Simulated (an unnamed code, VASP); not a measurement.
# Cross-check of Ga12Sb5As7 (generalised stacking fault on (111) (shuffle set) of a GaAs-GaSb solid solution) between VASP and the unnamed code

Aim: how closely do two programs agree when they are given the same cell, functional and k mesh? The cell is taken from a series of runs on this material, whose earlier steps may have relaxed, scaled, displaced or heated it; both programs get it as it stands.

Program: the unnamed code. Level of theory: plane waves, with VASP 6.6.1 beside it; PBE. Results are calculated unless marked as measured.

## (1) Starting point

The cell holds 48 atoms: 24 Ga, 10 Sb and 14 As. Its edges and angles: a = 8.267 Å, b = 7.159 Å, c = 20.435 Å, α = 90.0°, β = 82.3°, γ = 90.0°. As first built, before any earlier steps moved the atoms or strained the cell (in the runner's words): zinc-blende GaAs (a = 5.8453 A), cell with z along [111], 2 x 1 x 2 periods; the third cell vector is tilted by 0.667 of 1/2[1-10] and lengthened by 0 A, so the cell holds one fault (shuffle set); displaced by a Gaussian of 0.01 A; 10 of 24 As sites given to Sb at random (lattice constant by Vegard's rule between GaAs and GaSb). The structure's axis is c.

## (2) VASP: single point, PBE

With cell and atoms fixed, the geometry can't cause a difference; cores, projectors, grids and the points listed under the comparison can.

Lines of VASP's logs that name or quote its potential files are left out.

Input file INCAR:

```
SYSTEM = Ga12Sb5As7
PREC = Accurate
ENCUT = 400
EDIFF = 1E-06
NELM = 120
ISMEAR = 0
SIGMA = 0.05
LREAL = Auto
ALGO = Normal
GGA = PE
NBANDS = 256
LORBIT = 11
LWAVE = .FALSE.
LCHARG = .FALSE.
ISIF = 2
LASPH = .TRUE.
GGA_COMPAT = .FALSE.
EFERMI = MIDGAP
KPAR = 4
```

Input file POSCAR:

```
Ga12Sb5As7
1.0
    8.2665000000      0.0000000000      0.0000000000
    0.0000000000      7.1590000000      0.0000000000
    2.7554700000      0.0000000000     20.2487100000
Ga Sb As
24 10 14
Direct
    0.4391800000      0.4994900000      0.9376800000
    0.7152700000      0.8300000000      0.1039600000
    0.9384300000      0.4995400000      0.9375800000
    0.2154500000      0.8292800000      0.1045400000
    0.1871000000      0.9995600000      0.9383700000
    0.4665200000      0.3333200000      0.1037600000
    0.4085300000      0.6659300000      0.2709000000
    0.6616500000      0.1679300000      0.2704500000
    0.6018600000      0.4997800000      0.4372300000
    0.5519300000      0.8345700000      0.6035000000
    0.6894500000      0.9994400000      0.9381300000
    0.9637100000      0.3345200000      0.1045200000
    0.9116400000      0.6683000000      0.2699200000
    0.1567600000      0.1645400000      0.2712100000
    0.1044500000      0.5001000000      0.4367200000
    0.0496300000      0.8358000000      0.6040700000
    0.3547700000      0.9994200000      0.4369500000
    0.2984200000      0.3327700000      0.6040000000
    0.2412400000      0.6669200000      0.7715300000
    0.4939900000      0.1680200000      0.7705200000
    0.8533800000      0.9978200000      0.4370500000
    0.8007000000      0.3333300000      0.6039700000
    0.7450800000      0.6672200000      0.7716900000
    0.9927700000      0.1666200000      0.7706100000
    0.7284500000      0.4992000000      0.0632100000
    0.6192500000      0.1663300000      0.3956400000
    0.5638700000      0.4992500000      0.5625300000
    0.5064700000      0.8341700000      0.7283000000
    0.9790700000      0.0007800000      0.0625400000
    0.8679000000      0.6674800000      0.3962000000
    0.2017000000      0.6674600000      0.8955200000
    0.4505000000      0.1666400000      0.8962300000
    0.8118100000      0.0022000000      0.5625300000
    0.9531800000      0.1641600000      0.8957000000
    0.6722400000      0.8338800000      0.2295000000
    0.2301400000      0.4992000000      0.0617700000
    0.1737100000      0.8340000000      0.2287800000
    0.4795700000      0.9992500000      0.0625500000
    0.4245000000      0.3356000000      0.2293400000
    0.3676300000      0.6647800000      0.3951600000
    0.9235900000      0.3338200000      0.2294500000
    0.1200600000      0.1673400000      0.3957000000
    0.0630600000      0.5007800000      0.5630400000
    0.0071900000      0.8316800000      0.7296500000
    0.3119300000      0.0001900000      0.5622700000
    0.2572000000      0.3331100000      0.7296700000
    0.7559200000      0.3314100000      0.7292500000
    0.6989700000      0.6654300000      0.8960900000
```

Input file KPOINTS:

```
Automatic mesh
0
Gamma
2 2 1
0 0 0
```

Potentials, in the order of the species: Ga_d, Sb and As (PBE family, release 64).

Started as:

```bash
$ mpirun -np 8 vasp_std
```

Numbers of over 12 decimals in the logs are rounded to 6 here.

What it wrote:

```text
[banner, memory and clock lines left out]
running    8 mpi-ranks, on    1 nodes
[...]
|                                                                             |
|           W    W    AA    RRRRR   N    N  II  N    N   GGGG   !!!           |
|           W    W   A  A   R    R  NN   N  II  NN   N  G    G  !!!           |
|           W    W  A    A  R    R  N N  N  II  N N  N  G       !!!           |
|           W WW W  AAAAAA  RRRRR   N  N N  II  N  N N  G  GGG   !            |
|           WW  WW  A    A  R   R   N   NN  II  N   NN  G    G                |
|           W    W  A    A  R    R  N    N  II  N    N   GGGG   !!!           |
|                                                                             |
|     For optimal performance we recommend to set                             |
|       NCORE = 2 up to number-of-cores-per-socket                            |
|     NCORE specifies how many cores store one orbital (NPAR=cpu/NCORE).      |
|     This setting can greatly improve the performance of VASP for DFT.       |
|     The default, NCORE=1 might be grossly inefficient on modern             |
|     multi-core architectures or massively parallel machines. Do your        |
|     Unfortunately you need to use the default for GW and RPA                |
|     calculations (for HF NCORE is supported but not extensively tested      |
|     yet).                                                                   |
|                                                                             |

 LDA part: xc-table for (Slater+PW92), standard interpolation
 POSCAR, INCAR and KPOINTS ok, starting setup
[...]
entering main loop
       N       E                     dE             d eps       ncg     rms          rms(c)
DAV:   1     0.455403203765E+04    0.45540E+04   -0.14872E+05  2048   0.196E+03
DAV:   2     0.777207609845E+03   -0.37768E+04   -0.36829E+04  2200   0.554E+02
DAV:   3    -0.747035375315E+02   -0.85191E+03   -0.77913E+03  2392   0.193E+02
DAV:   4    -0.180538165086E+03   -0.10583E+03   -0.10266E+03  2568   0.622E+01
[...]
DAV:  16    -0.182529206138E+03   -0.21441E-05   -0.35199E-05  2504   0.462E-02    0.476E-03
DAV:  17    -0.182529208928E+03   -0.27905E-05   -0.13918E-05  2352   0.218E-02    0.240E-03
DAV:  18    -0.182529209062E+03   -0.13397E-06   -0.30928E-06  1768   0.904E-03
   1 F= -.18252921E+03 E0= -.18252655E+03  d E =-.531339E-02
```

Parts of OUTCAR (step 2):

```text
  Total       28.4032599     26.8733135     23.4129565     -0.4389083     -2.4584840     11.4909535
  in kB       37.9758389     35.9302640     31.3036837     -0.5868309     -3.2870520     15.3636801
  external PRESSURE =      35.0699289 kB  Pullay stress =       0.0000000 kB

 POSITION                                       TOTAL-FORCE (eV/Angst)
 -----------------------------------------------------------------------------------
      6.21423      3.57585     18.98681         0.045750      0.487010      0.907296
      6.19924      5.94197      2.10506        -1.166188      0.691823      0.976941
     10.34101      3.57621     18.98479        -1.632833      0.378563      0.773594
      2.06907      5.93682      2.11680         0.799603     -0.603565      0.438028
      4.13231      7.15585     19.00078        -0.449573     -0.126761      1.135567
      4.14240      2.38624      2.10101        -1.342835     -0.861119      0.663351
      4.12357      4.76739      5.48538        -0.018730      0.025259     -0.083687
      6.21475      1.20221      5.47626        -0.171987     -0.063686     -1.200034
      6.18005      3.57793      8.85334        -0.860925      0.537855     -0.409767
      6.22546      5.97469     12.22010        -1.286645      0.364500     -0.405838
      8.28433      7.15499     18.99592        -0.964918     -1.217572      0.903027
      8.25451      2.39483      2.11640         1.032241      0.294169      0.985683
      8.27983      4.78436      5.46553        -0.146980     -0.056968     -1.005612
      2.04317      1.17794      5.49165         0.180111      0.122549     -0.098945
[...]
-----------------------------------------------------------------------------------
    total drift:                               -0.004251      0.032252     -0.029595

  FREE ENERGIE OF THE ION-ELECTRON SYSTEM (eV)
  ---------------------------------------------------
  free  energy   TOTEN  =      -182.5292090624 eV

  energy  without entropy=     -182.5238956733  energy(sigma->0) =     -182.52655237

[... 3 further parts left out ...]
[key lines of the parts left out:]
E-fermi :   4.5790
```

The gap is under twice the smearing width, so the edge states are partly filled and the run can't tell a small gap from a semimetal.

## (3) the unnamed code: single point, PBE

The unnamed code runs on its default PAW (the set named soft_2) files.

The same cell, functional, mesh and smearing now go to the unnamed code, which takes its cutoff from its data sets.

Input file input.yaml:

```yaml
crystal:
  lattice:
    - [8.2665, 0.0, 0.0]
    - [0.0, 7.159, 0.0]
    - [2.75547, 0.0, 20.24871]
  atoms:
    - { symbol: Ga, position: [0.43918, 0.49949, 0.93768] }
    - { symbol: Sb, position: [0.72845, 0.4992, 0.06321] }
    - { symbol: Ga, position: [0.71527, 0.83, 0.10396] }
    - { symbol: As, position: [0.67224, 0.83388, 0.2295] }
    - { symbol: Ga, position: [0.93843, 0.49954, 0.93758] }
    - { symbol: As, position: [0.23014, 0.4992, 0.06177] }
    - { symbol: Ga, position: [0.21545, 0.82928, 0.10454] }
    - { symbol: As, position: [0.17371, 0.834, 0.22878] }
    - { symbol: Ga, position: [0.1871, 0.99956, 0.93837] }
    - { symbol: As, position: [0.47957, 0.99925, 0.06255] }
    - { symbol: Ga, position: [0.46652, 0.33332, 0.10376] }
    - { symbol: As, position: [0.4245, 0.3356, 0.22934] }
    - { symbol: Ga, position: [0.40853, 0.66593, 0.2709] }
    - { symbol: As, position: [0.36763, 0.66478, 0.39516] }
    - { symbol: Ga, position: [0.66165, 0.16793, 0.27045] }
    - { symbol: Sb, position: [0.61925, 0.16633, 0.39564] }
    - { symbol: Ga, position: [0.60186, 0.49978, 0.43723] }
    - { symbol: Sb, position: [0.56387, 0.49925, 0.56253] }
    - { symbol: Ga, position: [0.55193, 0.83457, 0.6035] }
    - { symbol: Sb, position: [0.50647, 0.83417, 0.7283] }
    - { symbol: Ga, position: [0.68945, 0.99944, 0.93813] }
    - { symbol: Sb, position: [0.97907, 0.00078, 0.06254] }
    - { symbol: Ga, position: [0.96371, 0.33452, 0.10452] }
    - { symbol: As, position: [0.92359, 0.33382, 0.22945] }
    - { symbol: Ga, position: [0.91164, 0.6683, 0.26992] }
    - { symbol: Sb, position: [0.8679, 0.66748, 0.3962] }
    - { symbol: Ga, position: [0.15676, 0.16454, 0.27121] }
    - { symbol: As, position: [0.12006, 0.16734, 0.3957] }
    - { symbol: Ga, position: [0.10445, 0.5001, 0.43672] }
    - { symbol: As, position: [0.06306, 0.50078, 0.56304] }
    - { symbol: Ga, position: [0.04963, 0.8358, 0.60407] }
    - { symbol: As, position: [0.00719, 0.83168, 0.72965] }
    - { symbol: Ga, position: [0.35477, 0.99942, 0.43695] }
    - { symbol: As, position: [0.31193, 0.00019, 0.56227] }
    - { symbol: Ga, position: [0.29842, 0.33277, 0.604] }
    - { symbol: As, position: [0.2572, 0.33311, 0.72967] }
    - { symbol: Ga, position: [0.24124, 0.66692, 0.77153] }
    - { symbol: Sb, position: [0.2017, 0.66746, 0.89552] }
    - { symbol: Ga, position: [0.49399, 0.16802, 0.77052] }
    - { symbol: Sb, position: [0.4505, 0.16664, 0.89623] }
    - { symbol: Ga, position: [0.85338, 0.99782, 0.43705] }
    - { symbol: Sb, position: [0.81181, 0.0022, 0.56253] }
    - { symbol: Ga, position: [0.8007, 0.33333, 0.60397] }
    - { symbol: As, position: [0.75592, 0.33141, 0.72925] }
    - { symbol: Ga, position: [0.74508, 0.66722, 0.77169] }
    - { symbol: As, position: [0.69897, 0.66543, 0.89609] }
    - { symbol: Ga, position: [0.99277, 0.16662, 0.77061] }
    - { symbol: Sb, position: [0.95318, 0.16416, 0.8957] }
kpoints:
  mp_grid: { grid: [2, 2, 1] }
hamiltonian:
  xc: pbe
scf:
  occupations: { method: gaussian, width: 0.05 }
output:
  forces: true
```

Started as:

```bash
$ dft run input.yaml --threads 4 --pin off --max-ram 8192MiB --backend cpu --events-out ev --progress --plain --runs-dir out
```

What it wrote:

```text
Engine: dft, aarch64-unknown-linux-gnu
Pseudopotentials: kind: paw
Pseudopotential: Ga, paw, valence charge 13, recommended cutoff 420 eV (normal), Ga.paw
Pseudopotential: Sb, paw, valence charge 15, recommended cutoff 420 eV (normal), Sb.paw
Pseudopotential: As, paw, valence charge 15, recommended cutoff 420 eV (normal), As.paw
Functional definition: PBE
  parameter kappa = 0.804
  parameter beta = 0.066725
  exchange = pbe_x(kappa = kappa, mu = beta*pi^2/3)
  correlation = pbe_c(beta = beta)
Crystal: 48 atoms, lattice volume = 1198.316 Å³
Basis set: ecut = 420 eV, 23423 PW (Γ), exchange–correlation on 120×96×288 points (8 copies of the dense FFT grid, shifted against one another)
Bands: 384, of which v1, the nominal top of the filled ones, is band 336 counted from 1 (335 counted from 0)
Symmetry: 1 space group operations
Space group: P1 (ITA 1), of the structure as read, at distance tolerance 1.1e-4 Å
k-points: 4
Non-local potential: Ga, projectors of the file, l = 0: 2, l = 1: 2, l = 2: 3, l = 3: 1
Non-local potential: Sb, projectors of the file, l = 0: 2, l = 1: 2, l = 2: 2, l = 3: 2
Non-local potential: As, projectors of the file, l = 0: 2, l = 1: 2, l = 2: 3, l = 3: 1
PAW form: soft (Blöchl's): semilocal exchange-correlation on the pseudo side does not see the compensation charge
PAW one-centre angular grid: Ga, 590 points (default); XC on 64 Gauss nodes
PAW one-centre angular grid: Sb, 590 points (default); XC on 64 Gauss nodes
PAW one-centre angular grid: As, 590 points (default); XC on 64 Gauss nodes
Initial density: superposition of atomic densities (neutral atoms: chi_scale 0, normalization atom), corrected by the library's trained network
Initial wavefunctions: pseudopotential atomic-orbital guess
Functional: x = pbe(κ = 0.804, μ = 0.219515), c = pbe(β = 0.066725)
SCF iter   1: F=—  HF=-223629.457296 eV  |F-HF|=—  |Δ(HF+E_count)|=         —  Δρ=1.88e-3  dr2=9.37e-2  ethr=1.77e-3  ⟨swp⟩=6.2  Hψ=5665  notcnv=0  defer=3
preconditioner: auto → LDOS  [insulator: Δε(μ)=0.108 eV  Ē_g=13.425 eV  σ=0.050 eV  W_gap=0.87  n_scr=310 (ndim 8)  ℏωp=22.3 eV  f_vac=0.080  D(μ)=3.49/eV (n_scr^D=4)  ε∞_Penn≈3.8  β→1.0]
SCF iter   2: F=—  HF=-223629.428092 eV  |F-HF|=—  |Δ(HF+E_count)|=   2.92e-2  Δρ=1.51e-3  dr2=6.01e-2  ethr=1.39e-5  ⟨swp⟩=2.0  Hψ=2875  notcnv=0  defer=173
SCF iter   3: F=—  HF=-223629.410974 eV  |F-HF|=—  |Δ(HF+E_count)|=   1.71e-2  Δρ=3.82e-4  dr2=4.96e-3  ethr=8.95e-6  ⟨swp⟩=2.0  Hψ=2425  notcnv=0  defer=173
SCF iter   4: F=—  HF=-223629.409458 eV  |F-HF|=—  |Δ(HF+E_count)|=   1.52e-3  Δρ=9.13e-5  dr2=1.96e-4  ethr=7.38e-7  ⟨swp⟩=2.0  Hψ=2364  notcnv=0  defer=173
SCF iter   5: F=—  HF=-223629.409460 eV  |F-HF|=—  |Δ(HF+E_count)|=   1.62e-6  Δρ=3.71e-5  dr2=3.77e-5  ethr=2.92e-8  ⟨swp⟩=2.0  Hψ=2428  notcnv=0  defer=173
SCF iter   6: F=—  HF=-223629.409616 eV  |F-HF|=—  |Δ(HF+E_count)|=   1.57e-4  Δρ=1.10e-5  dr2=1.99e-6  ethr=5.61e-9  ⟨swp⟩=2.0  Hψ=2452  notcnv=0  defer=171
SCF iter   7: F=—  HF=-223629.409617 eV  |F-HF|=—  |Δ(HF+E_count)|=   9.48e-7  Δρ=3.89e-6  dr2=2.27e-7  ethr=2.96e-10  ⟨swp⟩=2.0  Hψ=2428  notcnv=0  defer=171
SCF iter   8: F=-223629.409617 eV  HF=-223629.409617 eV  |F-HF|=2.39e-8  |Δ(HF+E_count)|=   1.99e-7  Δρ=1.32e-6  dr2=2.34e-8  ethr=1.49e-11  ⟨swp⟩=4.0  Hψ=4580  notcnv=0
SCF 1 converged in 8 iterations: F = -223629.409617 eV  dr2 = 2.34e-8
  greatest PAW one-centre occupation: 0.999 electrons in one spin orbital (limit 2), on the As atom at site 45 (counted from 0), in its partial waves of l = 2
SCF converged after 8 iterations
Free energy (F): -223629.409617 eV
Harris-Foulkes:  -223629.409617 eV  (|F-HF|=2.39e-8)
Internal energy: -223629.404884 eV  (E = F + TS)
E sigma→0 (E₀):  -223629.407251 eV
Entropy (-TS):   -0.004734 eV (-0.099 meV/atom)
Fermi energy:    8.178180 eV
--- Per-component energies (eV) ---
  E_band       = -6965.365226
  E_kinetic    = 6304.665055
  E_local      = -93802.522408  (includes V_loc(G=0)·N_el)
  E_nonlocal   = 4431.763166
  E_hartree    = 45572.368471
  E_xc         = -4152.353806
  E_vxc        = -3464.966931  (∫ρ·V_xc dr)
  E_paw        = -119185.422342  (= ΣΔE_a)
  E_vpaw       = -11579.040333  (= ΣTr[D̂ρ^β])
  E_aug_tail   = -0.002612  (compensation charges beyond the density's cutoff)
  E_ewald      = -62797.900408
  E_smearing   = -0.004734  (= −TS)
  E_closure    = -0.000000  (closes the sum)
  Σ components = -223629.409617   (vs F -223629.409617, Δ=0.00e0)
--- Forces (eV/Å), atoms counted from 1 ---
  atom   1  Ga     0.04820817     0.48665828     0.89520122
  atom   2  Sb     0.80391095     0.10071805    -1.43539239
  atom   3  Ga    -1.16019275     0.69161334     0.97521286
  atom   4  As     0.18234190     0.05189280    -0.04547326
  atom   5  Ga    -1.62827765     0.38038944     0.75820546
  atom   6  As     0.85063821     0.02882557    -0.27664974
  atom   7  Ga     0.79761141    -0.60241748     0.43787449
  atom   8  As     0.20336560    -0.04644443     0.11504727
  atom   9  Ga    -0.44710534    -0.12363695     1.11922484
  atom  10  As     0.86247247     0.03643806    -0.32257924
  atom  11  Ga    -1.33491386    -0.85621556     0.65997512
  atom  12  As    -0.02750010    -0.18575663    -0.00206621
  atom  13  Ga    -0.01826309     0.02636830    -0.08570762
  atom  14  As    -0.03112092     0.14608785     0.17026023
  atom  15  Ga    -0.16905873    -0.06363128    -1.20120451
  atom  16  Sb    -0.10123193     0.08963891    -0.05890207
  atom  17  Ga    -0.85936850     0.53806646    -0.41084380
  atom  18  Sb    -0.16648499     0.15451008     0.05817371
  atom  19  Ga    -1.28120424     0.36516636    -0.40751664
  atom  20  Sb     0.05826466    -0.10483688     0.15191438
  atom  21  Ga    -0.96028425    -1.21275024     0.88934319
  atom  22  Sb     0.91765704    -0.02464050    -0.99524167
  atom  23  Ga     1.02778999     0.29375333     0.98500916
  atom  24  As     0.18444785     0.07848859    -0.01104910
[...]
atom  41  Ga     1.16422818     0.76112043    -0.29877787
  atom  42  Sb     0.35953321     0.01127855    -0.09999556
  atom  43  Ga     0.94719194     0.66800462     0.82750937
  atom  44  As     0.19409590     0.25202767    -0.05248685
  atom  45  Ga     0.59567420    -0.53285575     0.11851422
  atom  46  As     0.24181881     0.20365044     0.07058570
  atom  47  Ga    -0.10622558    -0.02390518    -1.26010565
  atom  48  Sb    -0.16094139     0.31095132    -0.08566202
  max |Σ_I F_I| component: 2.43e-5 eV/Å
```

The job ended after 36 s (4 threads of Arm Neoverse V2, shared host; peak memory 6.2 GiB).

## (4) Side by side

Known differences besides the potentials themselves: the data sets hold 672 valence electrons in the unnamed code (on its default PAW (the set named soft_2) files) and 432 in VASP; the cutoff is 420 eV in the unnamed code and 400 eV in VASP (PREC = Accurate, projectors in real space). Total energies have different zeros and are not compared.

Compared:

```tsv
quantity	unnamed code	VASP	difference
gap on the k mesh (eV)	0.105	0.099	+0.006
```

Forces on 8 of the 48 atoms, those with the largest forces and the largest differences (eV/Å; atoms numbered as in POSCAR):

```tsv
atom	unnamed code x, y, z	VASP x, y, z
Ga2	-1.160, 0.692, 0.975	-1.166, 0.692, 0.977
Ga3	-1.628, 0.380, 0.758	-1.633, 0.379, 0.774
Ga5	-0.447, -0.124, 1.119	-0.450, -0.127, 1.136
Ga6	-1.335, -0.856, 0.660	-1.343, -0.861, 0.663
Ga11	-0.960, -1.213, 0.889	-0.965, -1.218, 0.903
Ga12	1.028, 0.294, 0.985	1.032, 0.294, 0.986
Ga19	-0.909, -0.521, -1.127	-0.911, -0.524, -1.128
Sb25	0.804, 0.101, -1.435	0.811, 0.101, -1.445
```

The forces differ by 4.8 meV/Å r.m.s., which is 0.8 % of the r.m.s. force of 0.577 eV/Å (both taken over all components). A gap on the mesh is an upper bound, since the band edges may lie between its points.

## (5) Summary of results

```yaml
r_m_s_force_difference_single_point_pbe: 0.82 % of the r.m.s. force
```

The r.m.s. force difference is 0.82 % of the r.m.s. force (single point, PBE), within the 3 % picked in this series as the mark of a large difference. The data sets hold unlike numbers of valence electrons (672 in the unnamed code and 432 in VASP), so part of the differences may come from the potentials. How closely two codes agree says nothing of how well the functional describes the real material.

[Lines on the potential files, build, host, timing and source positions are cut from VASP's logs without a mark.]

[Logs are printed without paths, hosts, clocks, repeated set-up lines and the standing remarks that a program may print on its own settings, such as how far it seeks lower states.]

[Hosts, paths, dates, database ids (printed as entryN), source tags and the programs' standing remarks are cut or masked in the printed files.]

[VASP runs that did not converge can be left out without a line of their own.]
